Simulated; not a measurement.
YGa3N4 as one 8-atom ordering (P3m1) on the wurtzite lattice, relaxed with r2SCAN. Space group P3m1 (No. 156), trigonal; a = 3.316 Å, c = 10.878 Å in the conventional setting, 12.94 Å³ an atom. Around Ga lie 4 N at 1.96–2.01 Å; around Ga lie 4 N at 1.93–2.00 Å; around Ga lie 4 N at 1.96–2.00 Å; around Y lie 4 N at 2.13–2.32 Å; around N lie 4 Ga at 1.96–2.00 Å; around N lie 1 Ga at 1.93 Å and 3 Y at 2.13 Å; around N lie 3 Ga at 2.01 Å and 1 Y at 2.32 Å.

```
CELL_PARAMETERS angstrom
3.31553 0.00000 0.00000
-1.65777 2.87133 0.00000
0.00000 0.00000 10.87767
ATOMIC_POSITIONS crystal
Ga 0.33333 0.66667 0.01753
Ga 0.33333 0.66667 0.48373
Ga 0.66667 0.33333 0.25039
Y 0.66667 0.33333 0.74786
N 0.33333 0.66667 0.19737
N 0.33333 0.66667 0.66113
N 0.66667 0.33333 0.43056
N 0.66667 0.33333 0.96143
```

4 runs of a PAW code on this cell differ in the functional (and in the settings that go with it). Levels are in eV from each run's valence top; v1 is the last filled band, c1 the first empty one.

Run A, mean stress -0.5 GPa (compression positive):
```tsv
point	v2	v1	c1	c2
Γ	-0.02	-0.02	3.34	5.46
M	-0.60	-0.59	5.14	5.34
K	-1.35	-0.08	4.59	5.63
A	0.00	0.00	4.02	4.53
L	-0.87	-0.49	5.07	5.48
H	-0.96	-0.31	4.57	5.80
```

Run B, mean stress -0.4 GPa (compression positive):
```tsv
point	v2	v1	c1	c2
Γ	-0.02	-0.02	2.67	4.74
M	-0.59	-0.57	4.43	4.62
K	-1.34	-0.07	3.88	4.90
A	0.00	0.00	3.33	3.83
L	-0.85	-0.47	4.36	4.75
H	-0.94	-0.30	3.87	5.07
```

Run C, mean stress 0.0 GPa (compression positive):
```tsv
point	v2	v1	c1	c2
Γ	-0.02	-0.02	1.97	3.94
M	-0.52	-0.48	3.75	3.90
K	-1.28	0.00	3.19	4.16
A	0.00	0.00	2.67	3.03
L	-0.78	-0.42	3.67	4.05
H	-0.79	-0.23	3.18	4.32
```

Run D, mean stress +4.4 GPa (compression positive):
```tsv
point	v2	v1	c1	c2
Γ	-0.02	-0.02	1.60	3.50
M	-0.51	-0.46	3.36	3.52
K	-1.24	0.00	2.83	3.73
A	0.00	0.00	2.34	2.62
L	-0.78	-0.41	3.30	3.67
H	-0.74	-0.24	2.82	3.89
```

**Question.** Match the runs to PBE, r2SCAN, HSE06, PBE0.

**Answer.** A is PBE0, B is HSE06, C is r2SCAN, D is PBE. In order of the gap: PBE 1.60, r2SCAN 1.97, HSE06 2.67, PBE0 3.34 eV. The stress vanishes for r2SCAN, which relaxed the cell.

No spin polarisation and no zero-point or thermal motion; the cell was built from a prototype and may be hypothetical.

The program warns that its thresholds are loose for a hybrid's stress.

The meshes of the hybrids are coarse, so their gaps aren't converged to the digits shown.

Wall-clock times with 8 atoms in the input: PBE band structure, 8.4 s; r2SCAN single point, 10 s; PBE relaxation, 33 s; r2SCAN relaxation, 48 s; HSE06 single point, 83 s; PBE0 single point, 84 s. They ran on 4 threads of Arm Neoverse V2. Launch command: `dft run input.yaml --threads 4 --pin off --max-ram 6451MiB --backend cpu --events-out ev --progress --plain --runs-dir out`. This isn't a like-for-like benchmark. The hosts were shared with other jobs. The program was a development build.
